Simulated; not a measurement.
# LaAg (CsCl type): zero-pressure volume and bulk modulus with revPBE

The task here is to estimate one member of a computed series from the others.

Method: DFT revPBE, scalar-relativistic, plane waves, PAW.

1 further run of the same task is left out (it didn't finish).

## The system as given

The structure is cubic, space group Pm-3m (No. 221). Conventional cell: a = 3.760 Å, b = 3.760 Å, c = 3.760 Å, α = 90.00°, β = 90.00°, γ = 90.00°. La (site symmetry m-3m) has 8 Ag at 3.26 Å as nearest neighbours. Ag (site symmetry m-3m) is surrounded by 8 La at 3.26 Å.

Coordinates:

```xyz
2
Lattice="3.7600 0.0000 0.0000 0.0000 3.7600 0.0000 0.0000 0.0000 3.7600" Properties=species:S:1:pos:R:3 pbc="T T T"
La    0.0000    0.0000    0.0000
Ag    1.8800    1.8800    1.8800
```

An earlier run on this cell at PBE gave 3.08 GPa at 26.579 Å³/atom (8×8×8 mesh), no gap. The cell is compressed at this level.

Set-up of the first run:

input.yaml reads:

```yaml
crystal:
  lattice:
    - [3.7600005659, 0.0, 0.0]
    - [0.0, 3.7600005659, 0.0]
    - [0.0, 0.0, 3.7600005659]
  atoms:
    - { symbol: La, position: [0.0, 0.0, 0.0] }
    - { symbol: Ag, position: [0.5, 0.5, 0.5] }
basis:
  ecutwfc: 420
  ecutrho_ratio: 4
kpoints:
  mp_grid: { grid: [8, 8, 8] }
hamiltonian:
  xc: revpbe
scf:
  occupations: { method: gaussian, width: 0.05 }
output:
  forces: true
  stress: true
  eigenvalues: true
```

Command:

```bash
$ dft run input.yaml --threads 4 --pin off --max-ram 6144MiB --backend cpu --events-out ev --progress --plain --runs-dir out
```

Steps of the session up to this table: At the given cell; Stepping to 27.393 Å³/atom; Stepping to 28.865 Å³/atom; Volume × 0.98 of the new zero; Volume × 1.02 of the new zero; Volume × 0.96 of the new zero; Volume × 1.04 of the new zero.

One table of the session follows, with a row left open; its other results are not shown here.

It belongs to the step «Energy and pressure against volume». 

```
volume (Å³/atom)  energy (meV/atom)  pressure (GPa)
          27.710               7.00            2.05
          28.287               1.61            0.95
          28.865               0.00           -0.03
          29.442                  ?               ?
          30.019               6.53           -1.71
```

Estimate the missing values for volume (Å³/atom) = 29.442.

Worked estimate for «energy (meV/atom)». A straight line through the neighbours (28.865, 0.00) and (30.019, 6.53) gives 0.00 + (6.53 − 0.00) × (29.442 − 28.865) / (30.019 − 28.865) = 3.27; a parabola fitted to 3 rows on both sides gives 1.64.

**Answer.** energy (meV/atom): 1.76; pressure (GPa): -0.91. In «energy (meV/atom)» the line misses by +1.51 and the parabola by -0.12.

Wall-clock times with 2 atoms in the input, where recorded: PBE single point, 0.72 s; revPBE single point (7 runs), 0.79 to 0.89 s each. They ran on 4 threads of Arm Neoverse V1. Each time covers all that its run computed. The hosts were shared, and the program was a development build.
